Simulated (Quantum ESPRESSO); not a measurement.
# TePt (P-6m2) in Quantum ESPRESSO: single point with PBE+U

Aim: the single point of TePt with PBE+U.

Everything below comes from runs of Quantum ESPRESSO 7.5. Logs are shortened: lines on timing, memory, paths and dates and some standing lists are left out, and cuts for length are marked.

## Step 1: Starting point

The structure is hexagonal, space group P-6m2 (No. 187). The conventional cell has a = 3.955 Å, b = 3.955 Å, c = 3.860 Å, α = 90.00°, β = 90.00°, γ = 120.00°. Around Pt (site symmetry -6m2) lie 6 Te at 2.99 Å. Te (site symmetry -6m2) is surrounded by 6 Pt at 2.99 Å.

Measurements of this composition are mostly on another form, of space group No. 166.

## Step 2: Single point, PBE+U, collinear spin, ferromagnetic start

Contents of pw.in:

```
&CONTROL
  calculation = 'scf'
  prefix = 'pwscf'
  outdir = './tmp'
  pseudo_dir = './pseudo'
  tprnfor = .true.
  tstress = .true.
  disk_io = 'nowf'
/
&SYSTEM
  ibrav = 0
  nat = 2
  ntyp = 2
  ecutwfc = 36
  ecutrho = 216
  nbnd = 17
  occupations = 'smearing'
  smearing = 'gaussian'
  degauss = 0.00367493
  nspin = 2
  starting_magnetization(1) = 0.2
  starting_magnetization(2) = 0
/
&ELECTRONS
  conv_thr = 8d-08
  electron_maxstep = 100
  mixing_beta = 0.3
  mixing_ndim = 12
/
ATOMIC_SPECIES
Pt   195.0840 Pt.GGA_PBE-JTH.UPF
Te   127.6000 Te.GGA_PBE-JTH.UPF
CELL_PARAMETERS angstrom
   3.9548758500    0.0000000000    0.0000000000
  -1.9774379300    3.4250229600    0.0000000000
   0.0000000000    0.0000000000    3.8597628900
ATOMIC_POSITIONS crystal
Pt     0.0000000000    0.0000000000    0.0000000000
Te     0.6666666667    0.3333333333    0.5000000000
K_POINTS automatic
5 5 4 0 0 0
HUBBARD {ortho-atomic}
U Pt-5d 7.0
```

Potentials or basis: JTH 2.0 PBE.

Command:

```sh
$ OMP_NUM_THREADS=1 pw.x -in pw.in > pw.out
```

pw.out:

```text
This program is part of the open-source Quantum ESPRESSO suite
     for quantum simulation of materials; please cite
         "P. Giannozzi et al., J. Phys.:Condens. Matter 21 395502 (2009);
         "P. Giannozzi et al., J. Phys.:Condens. Matter 29 465901 (2017);
         "P. Giannozzi et al., J. Chem. Phys. 152 154105 (2020);
     in publications or presentations arising from this work. More details at

     file Pt.GGA_PBE-JTH.UPF: wavefunction(s)  6S 0S 6P 0P 5D 0D renormalized
     file Te.GGA_PBE-JTH.UPF: wavefunction(s)  0S 0P renormalized
     Message from routine setup:
     using ibrav=0 with symmetry is DISCOURAGED, use correct ibrav instead

     G-vector sticks info
     --------------------
     sticks:   dense  smooth     PW     G-vecs:    dense   smooth      PW
     Sum         847     559    163                18917    10329    1737

     Using Slab Decomposition

     bravais-lattice index     =            0
     lattice parameter (alat)  =       7.4736  a.u.
     unit-cell volume          =     352.8203 (a.u.)^3
     number of atoms/cell      =            2
     number of atomic types    =            2
     number of electrons       =        16.00
     number of Kohn-Sham states=           17
     kinetic-energy cutoff     =      36.0000  Ry
     charge density cutoff     =     216.0000  Ry
     scf convergence threshold =      8.0E-08
     mixing beta               =       0.3000
     number of iterations used =           12  plain     mixing
     Exchange-correlation= SLA PW PBX PBC
                           (   1   4   3   4   0   0   0)
     Hubbard projectors: ortho-atomic
     Hubbard parameters of DFT+U (Dudarev formulation) in eV:
     U(Pt-5d) =  7.0000

     Internal variables: lda_plus_u =T, lda_plus_u_kind = 0

     Internal variables: orbital_resolved =F, hub_pot_fix =F, apply_U = F

     celldm(1)=   7.473632  celldm(2)=   0.000000  celldm(3)=   0.000000
     celldm(4)=   0.000000  celldm(5)=   0.000000  celldm(6)=   0.000000

     crystal axes: (cart. coord. in units of alat)
               a(1) = (   1.000000   0.000000   0.000000 )
               a(2) = (  -0.500000   0.866025   0.000000 )
               a(3) = (   0.000000   0.000000   0.975950 )

     reciprocal axes: (cart. coord. in units 2 pi/alat)
               b(1) = (  1.000000  0.577350 -0.000000 )
               b(2) = (  0.000000  1.154701  0.000000 )
               b(3) = (  0.000000 -0.000000  1.024642 )

     PseudoPot. # 1 for Pt read from file:
     Pt.GGA_PBE-JTH.UPF
     Pseudo is Projector augmented-wave + core cor, Zval = 10.0
     Generated using ATOMPAW code
     Shape of augmentation charge: SINC**2
     Using radial grid of 1126 points,  6 beta functions with:
                l(1) =   0
                l(2) =   0
                l(3) =   1
                l(4) =   1
                l(5) =   2
                l(6) =   2
     Q(r) pseudized with 0 coefficients

     PseudoPot. # 2 for Te read from file:
     Te.GGA_PBE-JTH.UPF
     Pseudo is Projector augmented-wave + core cor, Zval =  6.0
     Generated using ATOMPAW code
     Shape of augmentation charge: SINC**2
     Using radial grid of 1093 points,  4 beta functions with:
                l(1) =   0
                l(2) =   0
                l(3) =   1
                l(4) =   1
     Q(r) pseudized with 0 coefficients

     atomic species   valence    mass     pseudopotential
     Pt               10.00   195.08400     Pt( 1.00)
     Te                6.00   127.60000     Te( 1.00)

     Starting magnetic structure
     atomic species   magnetization
     Pt              0.200
     Te              0.000

     12 Sym. Ops. (no inversion) found

   Cartesian axes

     site n.     atom                  positions (alat units)
         1        Pt     tau(   1) = (   0.0000000   0.0000000   0.0000000  )
         2        Te     tau(   2) = (   0.5000000   0.2886751   0.4879752  )

     number of k points=    15  Gaussian smearing, width (Ry)=  0.0037
                       cart. coord. in units 2pi/alat
        k(    1) = (   0.0000000   0.0000000   0.0000000), wk =   0.0100000
        k(    2) = (   0.0000000   0.0000000   0.2561605), wk =   0.0200000
        k(    3) = (   0.0000000   0.0000000  -0.5123211), wk =   0.0100000
        k(    4) = (   0.0000000   0.2309401   0.0000000), wk =   0.0600000
        k(    5) = (   0.0000000   0.2309401   0.2561605), wk =   0.1200000
        k(    6) = (   0.0000000   0.2309401  -0.5123211), wk =   0.0600000
        k(    7) = (   0.0000000   0.4618802   0.0000000), wk =   0.0600000
        k(    8) = (   0.0000000   0.4618802   0.2561605), wk =   0.1200000
        k(    9) = (   0.0000000   0.4618802  -0.5123211), wk =   0.0600000
        k(   10) = (   0.2000000   0.3464102   0.0000000), wk =   0.0600000
        k(   11) = (   0.2000000   0.3464102   0.2561605), wk =   0.1200000
        k(   12) = (   0.2000000   0.3464102  -0.5123211), wk =   0.0600000
        k(   13) = (   0.2000000   0.5773503   0.0000000), wk =   0.0600000
        k(   14) = (   0.2000000   0.5773503   0.2561605), wk =   0.1200000
        k(   15) = (   0.2000000   0.5773503  -0.5123211), wk =   0.0600000

     Dense  grid:    18917 G-vectors     FFT dimensions: (  36,  36,  36)

     Smooth grid:    10329 G-vectors     FFT dimensions: (  30,  30,  27)
[... 23 lines left out ...]
       0.000  0.000  1.000  0.000  0.000
       0.000  0.000  0.000  1.000  0.000
       0.000  0.000  0.000  0.000  1.000
     occupation matrix ns (before diag.):
       1.000  0.000  0.000  0.000  0.000
       0.000  1.000  0.000  0.000  0.000
[... 6 lines left out ...]
     eigenvectors (columns):
       1.000  0.000  0.000  0.000  0.000
       0.000  1.000  0.000  0.000  0.000
       0.000  0.000  1.000  0.000  0.000
       0.000  0.000  0.000  1.000  0.000
       0.000  0.000  0.000  0.000  1.000
     occupation matrix ns (before diag.):
       0.800  0.000  0.000  0.000  0.000
       0.000  0.800  0.000  0.000  0.000
       0.000  0.000  0.800  0.000  0.000
       0.000  0.000  0.000  0.800  0.000
       0.000  0.000  0.000  0.000  0.800

     Number of occupied Hubbard levels =    9.0000

     Atomic wfc used for Hubbard projectors are orthogonalized

     Starting wfcs are   26 randomized atomic wfcs

     Self-consistent Calculation

     iteration #  1     ecut=    36.00 Ry     beta= 0.30
     Davidson diagonalization with overlap
     ethr =  1.00E-02,  avg # of iterations =  5.3

     =================== HUBBARD OCCUPATIONS ===================
     ------------------------ ATOM    1 ------------------------
     Tr[ns(  1)] (up, down, total) =   4.68951  4.43731  9.12682
     Atomic magnetic moment for atom   1 =   0.25219
     SPIN  1
     eigenvalues:
       0.919  0.919  0.949  0.949  0.954
     eigenvectors (columns):
       0.000 -0.000 -0.000  0.000  1.000
       0.595 -0.804  0.000  0.000 -0.000
       0.804  0.595  0.000 -0.000 -0.000
       0.000  0.000  0.476  0.880 -0.000
[... 10 lines left out ...]
     eigenvectors (columns):
       0.000 -0.000  0.000  0.000  1.000
       0.595 -0.804 -0.000  0.000 -0.000
       0.804  0.595 -0.000 -0.000 -0.000
       0.000  0.000 -0.474  0.880 -0.000
       0.000  0.000  0.880  0.474 -0.000
     occupation matrix ns (before diag.):
       0.940 -0.000 -0.000 -0.000 -0.000
      -0.000  0.841 -0.000  0.000  0.000
      -0.000 -0.000  0.841 -0.000 -0.000
      -0.000  0.000 -0.000  0.907  0.000
      -0.000  0.000 -0.000  0.000  0.907

     Number of occupied Hubbard levels =    9.1268

     Threshold (ethr) on eigenvalues was too large:
     Diagonalizing with lowered threshold

     Davidson diagonalization with overlap
     ethr =  5.47E-04,  avg # of iterations =  1.4

     negative rho (up, down):  2.402E-03 2.383E-03
[... 16 lines left out ...]
     total magnetization       =     0.32 Bohr mag/cell
     absolute magnetization    =     0.32 Bohr mag/cell

     iteration #  3     ecut=    36.00 Ry     beta= 0.30
     Davidson diagonalization with overlap
     c_bands:  1 eigenvalues not converged
     ethr =  9.03E-05,  avg # of iterations =  4.7

     negative rho (up, down):  2.070E-03 1.891E-03

     total energy              =   -1109.61001980 Ry
     estimated scf accuracy    <       0.00599867 Ry
[... 13 lines left out ...]
     total magnetization       =     0.17 Bohr mag/cell
     absolute magnetization    =     0.18 Bohr mag/cell

     iteration #  5     ecut=    36.00 Ry     beta= 0.30
     Davidson diagonalization with overlap
     c_bands:  1 eigenvalues not converged
     ethr =  4.07E-06,  avg # of iterations =  6.2

     negative rho (up, down):  1.978E-03 1.783E-03

     total energy              =   -1109.61273954 Ry
     estimated scf accuracy    <       0.00028695 Ry
[... 88 lines left out ...]
     iteration # 13     ecut=    36.00 Ry     beta= 0.30
     Davidson diagonalization with overlap
     ethr =  8.43E-10,  avg # of iterations =  3.0

     negative rho (up, down):  1.866E-03 1.822E-03

     Magnetic moment per site  (integrated on atomic sphere of radius R)
     atom   1 (R=0.312)  charge=  8.6413  magn=  0.0123
     atom   2 (R=0.312)  charge=  3.6046  magn=  0.0091

     End of self-consistent calculation

     =================== HUBBARD OCCUPATIONS ===================
     ------------------------ ATOM    1 ------------------------
     Tr[ns(  1)] (up, down, total) =   4.52154  4.51141  9.03295
     Atomic magnetic moment for atom   1 =   0.01013
     SPIN  1
     eigenvalues:
       0.859  0.859  0.927  0.927  0.950
     eigenvectors (columns):
       0.000 -0.000  0.000  0.000  1.000
       0.595 -0.804 -0.000  0.000 -0.000
       0.804  0.595 -0.000 -0.000 -0.000
       0.000  0.000 -0.476  0.880 -0.000
       0.000  0.000  0.880  0.476 -0.000
     occupation matrix ns (before diag.):
       0.950 -0.000 -0.000 -0.000 -0.000
      -0.000  0.859 -0.000  0.000  0.000
[... 6 lines left out ...]
     eigenvectors (columns):
       0.000 -0.000  0.000  0.000  1.000
       0.595 -0.804 -0.000  0.000 -0.000
       0.804  0.595 -0.000 -0.000 -0.000
       0.000  0.000 -0.476  0.880 -0.000
       0.000  0.000  0.880  0.476 -0.000
     occupation matrix ns (before diag.):
       0.950 -0.000 -0.000 -0.000 -0.000
      -0.000  0.855 -0.000  0.000  0.000
      -0.000 -0.000  0.855 -0.000 -0.000
      -0.000  0.000 -0.000  0.926  0.000
      -0.000  0.000 -0.000  0.000  0.926

     Number of occupied Hubbard levels =    9.0330

 ------ SPIN UP ------------

          k = 0.0000 0.0000 0.0000 (  1279 PWs)   bands (ev):

    -4.2686   3.3641   3.8570   3.8570   5.0285   5.0285   6.9788   8.8926
     8.8926   9.1825  14.8421  15.2615  15.2615  19.2959  20.6852  22.2492
    22.2492
[... 81 lines left out ...]
    -2.8340   2.9828   2.9877   4.5965   4.6055   5.0483   6.3311   6.7747
     8.3638   9.0955  11.9177  15.3353  19.1909  19.4956  22.4644  23.5317
    25.0641

 ------ SPIN DOWN ----------

          k = 0.0000 0.0000 0.0000 (  1279 PWs)   bands (ev):

    -4.2576   3.3681   3.8713   3.8713   5.0695   5.0695   6.9869   8.9074
     8.9074   9.1874  14.8559  15.2733  15.2733  19.3021  20.6905  22.2594
    24.2512
[... 81 lines left out ...]
    -2.8191   2.9927   3.0164   4.6163   4.6191   5.0541   6.3618   6.7853
     8.3692   9.1227  11.9225  15.3481  19.2044  19.5002  22.4770  23.5370
    25.0695

     the Fermi energy is     8.0310 ev

!    total energy              =   -1109.61296376 Ry
     total all-electron energy =     -1109.612964 Ry
     estimated scf accuracy    <       0.00000007 Ry
     smearing contrib. (-TS)   =      -0.00025151 Ry
     internal energy E=F+TS    =   -1109.61271225 Ry

     The total energy is F=E-TS. E is the sum of the following terms:
     one-electron contribution =       4.95666775 Ry
     hartree contribution      =      12.10000289 Ry
     xc contribution           =     -17.19549970 Ry
     ewald contribution        =     -67.08763790 Ry
     Hubbard energy            =       0.22083543 Ry
     one-center paw contrib.   =   -1042.60708071 Ry

     total magnetization       =     0.03 Bohr mag/cell
     absolute magnetization    =     0.03 Bohr mag/cell

     convergence has been achieved in  13 iterations

     negative rho (up, down):  1.866E-03 1.822E-03

     Forces acting on atoms (cartesian axes, Ry/au):

     atom    1 type  1   force =    -0.00000000    0.00000000    0.00000000
     atom    2 type  2   force =     0.00000000   -0.00000000    0.00000000

     Total force =     0.000000     Total SCF correction =     0.000000

     Computing stress (Cartesian axis) and pressure

     negative rho (up, down):  1.866E-03 1.822E-03
          total   stress  (Ry/bohr**3)                   (kbar)     P=      -55.99
  -0.00028878  -0.00000000  -0.00000000          -42.48       -0.00       -0.00
  -0.00000000  -0.00028878   0.00000000           -0.00      -42.48        0.00
  -0.00000000   0.00000000  -0.00056430           -0.00        0.00      -83.01

=------------------------------------------------------------------------------=
   JOB DONE.
=------------------------------------------------------------------------------=
```

It took 26 s on 1 thread of Intel Xeon Platinum 8488C (Sapphire Rapids), shared host; peak memory 0.13 GiB.

What came out:

```
Free energy                                           : -15097.0535 eV
Pressure                                              : -5.6 GPa
Band gap on the k mesh                                : none (metal or under the smearing width)
Net moment                                            : 0.03 μB per cell
Absolute moment                                       : 0.03 μB per cell
Valence electrons inside the program's atomic spheres : Pt 8.64; Te 3.60
```

Levels at points of the mesh, in eV from the Fermi level:
Spin up:
| k point | band 5 | band 6 | band 7 | band 8 | band 9 | band 10 | band 11 | band 12 |
| --- | --- | --- | --- | --- | --- | --- | --- | --- |
| (0.00, 0.00, 0.00) | -3.00 | -3.00 | -1.05 | 0.86 | 0.86 | 1.15 | 6.81 | 7.23 |
| (0.00, 0.00, -0.50) | -3.63 | -3.63 | -3.02 | 1.05 | 1.05 | 5.50 | 6.07 | 9.72 |
Spin down:
```csv
k point,band 4,band 5,band 6,band 7,band 8,band 9,band 10,band 11,band 12,band 13
"(0.00, 0.00, 0.00)",-4.16,-2.96,-2.96,-1.04,0.88,0.88,1.16,6.82,7.24,7.24
"(0.00, 0.00, -0.50)",-3.69,-3.62,-3.62,-3.01,1.07,1.07,5.51,6.08,9.73,9.73
```

Eigenvalues of the final occupation matrices:
| site | spin | trace | eigenvalues |
| --- | --- | --- | --- |
| Pt 1 5d | 1 | 4.52 | 0.86 0.86 0.93 0.93 0.95 |
| Pt 1 5d | 2 | 4.51 | 0.85 0.85 0.93 0.93 0.95 |

Caveat: the k mesh is coarse (spacing up to 0.41 Å⁻¹), so the values aren't converged; the cutoff is low for these files, which shifts pressure and relaxed volume; the U is typed as a test and isn't derived for this compound. The run has no spin-orbit coupling, so splittings on Pt, Te are missing.
